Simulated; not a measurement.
**CsI from its elements: all-electron against pseudopotential results**

```
Cs I
1.0
     4.60893    0.00000    0.00000
     0.00000    4.60893    0.00000
     0.00000    0.00000    4.60893
Cs I
1 1
Direct
  0.00000 0.00000 0.00000
  0.50000 0.50000 0.50000
```

The cell comes from a relaxation on PAW files under the same functional, begun from a database entry that needn't be the ground state.

Computed with an electronic-structure code; functional r²SCAN, scalar-relativistic. Settings: a Γ-centred 7×7×7 k mesh, Fermi–Dirac smearing of 0.02 eV, no spin polarisation. Methods: LAPW: all electrons, basis error target 0.5 meV/atom; PAW: frozen-core files, cutoff 500 eV; crystal datasets: all electrons, by PAW datasets that the program makes for each cell.

The elements are taken as Cs bcc, I solid I2, each relaxed on PAW files under the same functional and computed by the same method as the compound; zero-point and thermal terms are left out. The functional lacks long-range dispersion, which matters for the layered or molecular reference states.

Spin–orbit coupling is left out, which matters for the heavy atoms. The PAW files were made under PBE.

**Question.** Give the formation energy by each method, with the residual pressure at this cell and the LAPW gap.

**Answer.** 

```csv
method,ΔE(formation) (eV/atom),P at this cell (GPa),gap (eV)
LAPW,-1.778,0.02,4.51
PAW,-1.781,0.01,–
crystal datasets,-1.778,0.02,–
```

**Question.** Give the LAPW value for one formula unit in kJ/mol.

**Answer.** -1.778 eV/atom × 2 atoms × 96.485 kJ/(mol·eV) = -343.1 kJ/mol, at zero temperature and without zero-point motion.

Timing: 3 timed runs behind this (inputs of 2 atoms) took 8.4 to 25 s of wall time each, on one thread of Arm Neoverse V1. Launch command: `dft run input.yaml --threads 1 --pin off --max-ram 2048MiB --backend cpu --events-out ev --progress --plain --runs-dir out`. The hosts were shared, and the program was a development build.
